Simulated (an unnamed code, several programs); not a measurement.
An ordered 4-atom cell of ZnSnP2 on the zincblende lattice (P-4m2), relaxed with PBE in the unnamed code (plane waves, PAW): it is tetragonal, P-4m2 (No. 115); a = 4.045 Å, c = 5.674 Å in the conventional setting, 23.21 Å³ an atom. Zn is surrounded by 4 P at 2.40 Å; P is surrounded by 2 Zn at 2.40 Å and 2 Sn at 2.55 Å; Sn is surrounded by 4 P at 2.55 Å. The cell was then scaled with its shape and fractional coordinates held, which makes it stiffer than a relaxed compression. Values at 0 K without nuclear motion; spin polarisation is off, and the phase may be a hypothetical one.

| V (Å³/atom) | E (meV/atom) |
| --- | --- |
| 21.813 | 19.59 |
| 23.206 | 0.00 |
| 23.902 | 4.12 |
| 24.598 | 15.61 |

(1) Pass a cubic E = c₀ + c₁u + c₂u² + c₃u³, with u = V − 23.380 Å³, through these points.

(2) Where is the minimum, and what bulk modulus follows?

(3) Predict the energy and the pressure at the withheld volume, 22.510 Å³.

Answers

(1) c₀ = 0.26, c₁ = +3.038, c₂ = 8.708, c₃ = -0.7033 (meV and Å³).

(2) dE/du = 0 at u = -0.171, so V₀ = 23.21 Å³. B = V₀ d²E/dV² = 23.21 × (2c₂ + 6c₃u) = 23.21 × 18.138 = 421 meV/Å³, and 1 meV/Å³ is 0.16022 GPa: 67 GPa. A third-order Birch-Murnaghan fit to all five points gives 23.21 Å³ and 67 GPa.

(3) With u = -0.870: E ≈ 4.67 meV and P = −dE/dV ≈ +2.20 GPa. The run gives 4.63 meV and, from its stress, +2.19 GPa.

Time and hardware: 5 of the runs behind this (PBE single point; inputs of 4 atoms) took 3 to 3.3 s of wall time each (median 3.2 s), on 2 threads of Arm Neoverse V2. Launch command: `dft run input.yaml --threads 2 --pin off --max-ram 2764MiB --backend cpu --events-out ev --progress --plain --runs-dir out`. The hosts were shared with other jobs. The unnamed code was a development build.
